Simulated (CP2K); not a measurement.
CuO:

```
CELL_PARAMETERS angstrom
3.28802 0.00000 0.00000
-1.64401 2.84751 0.00000
0.00000 0.00000 5.38502
ATOMIC_POSITIONS crystal
Cu 0.66667 0.33333 0.00000
Cu 0.33333 0.66667 0.50000
O 0.66667 0.33333 0.62520
O 0.33333 0.66667 0.12520
```

Measurements of this composition are mostly on another form, of space group No. 15.

Base run:

```yaml
Program: CP2K 2026.2
Functional: LDA
Potentials_or_basis: POTENTIAL_UZH Cu GTH-PBE-q11, O GTH-PBE-q6; TZVP-MOLOPT-PBE-GTH basis
Density_cutoff: 11565 eV
k_mesh: 9 × 9 × 5
Occupations: fermi-dirac, width 0.05 eV
Spin: no spin polarisation
```

Its results: band gap on the k mesh none (metal or under the smearing width); pressure -16.9 GPa; largest force 0.083 eV/Å.

Task: The run is repeated on the same cell with these changes: functional from LDA to PBEsol. What comes out?

Result: Band gap on the k mesh none (metal or under the smearing width); pressure -13.2 GPa; largest force 0.084 eV/Å.

PBEsol binds less tightly than LDA, so the same cell stands under more pressure.

Caveats: the potentials were made for another functional, which shifts forces and pressure; the basis of atomic orbitals isn't converged, which shifts pressures, moduli and gaps; the run has no spin polarisation; semilocal functionals often make such compounds metallic where correlation or magnetic order opens a gap, which also shifts bond lengths.

Wall time of the runs with 4 atoms in the input: LDA band structure, 62 s; PBEsol band structure, 70 s. They ran on 2 MPI ranks of Arm Neoverse V2. Launch command: `OMP_NUM_THREADS=1 mpirun -n 2 cp2k.psmp -i cuo_bands.inp -o cuo_bands.out`. The times give a sense of scale, and aren't a controlled comparison. The hosts were shared with other jobs, which can slow a run.
